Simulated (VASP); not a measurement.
Here is a VASP 6.6.1 calculation.

Contents of INCAR:

```
SYSTEM = TiS
ALGO     = Normal         ! electronic algorithm
EDIFF    = 1E-7           ! SCF threshold, eV
ENCUT    = 520            ! plane-wave cutoff, eV
GGA      = PE             ! functional
ISIF     = 2              ! what is computed and relaxed
ISMEAR   = 0              ! smearing method
ISPIN    = 2              ! spin polarisation
LASPH    = .TRUE.         ! aspherical terms in the spheres
LCHARG   = .FALSE.        ! write CHGCAR
LDAU     = .TRUE.         ! DFT+U
LDAUJ    = 0 0          
LDAUL    = 2 -1           ! shell
LDAUPRINT= 1            
LDAUTYPE = 2            
LDAUU    = 2 0            ! U, eV
LMAXMIX  = 4              ! l up to which the mixer works
LORBIT   = 11             ! projections on sites
LREAL    = .FALSE.        ! projectors in reciprocal space
LWAVE    = .FALSE.        ! write WAVECAR
MAGMOM   = 1 -1 0 0       ! initial moments
NELM     = 60             ! most SCF steps
PREC     = Accurate       ! precision mode
SIGMA    = 0.05           ! smearing width, eV
```

KPOINTS

```
k-points
0
G
  6 6 6
  0 0 0
```

The input POSCAR:

```
TiS
1.0
    0.0000000000      2.9609647500      2.9609647500
    2.9609647500      0.0000000000      2.9609647500
    5.9219295000      5.9219295000      0.0000000000
Ti S
2 2
Direct
    0.0000000000      0.0000000000      0.0000000000
    0.0000000000      0.0000000000      0.5000000000
    0.2500000000      0.2500000000      0.1250000000
    0.2500000000      0.2500000000      0.6250000000
```

Potentials or basis: VASP PAW PBE potentials, release 64 (Ti_sv, S).

Command:

```sh
$ cat potpaw_PBE.64/Ti_sv/POTCAR potpaw_PBE.64/S/POTCAR > POTCAR
$ mpirun -np 1 vasp_std > vasp.out
```

Q: Estimate the band gap on the k mesh.

A: 0.30 eV.

Q: Estimate the net moment.

A: 0.00 μB per cell.

Q: Estimate the site moments.

A: Ti +1.58, -1.58; S -0.03, +0.03 μB.

Eigenvalues of the final occupation matrices:
| site | spin | trace | eigenvalues |
| --- | --- | --- | --- |
| site 1 d | 1 | 1.78 | 0.07 0.09 0.09 0.76 0.76 |
| site 1 d | 2 | 0.21 | 0.01 0.01 0.06 0.06 0.07 |
| site 2 d | 1 | 0.21 | 0.01 0.01 0.06 0.06 0.07 |
| site 2 d | 2 | 1.78 | 0.07 0.09 0.09 0.76 0.76 |

A k mesh can miss the band edges. The state reached can hang on the start; a lower one may exist.

The PBE+U single point behind this (4 atoms in its input) took 2.5 min of wall time on one MPI rank of Intel Xeon Platinum 8488C (Sapphire Rapids). The host was shared with other jobs.
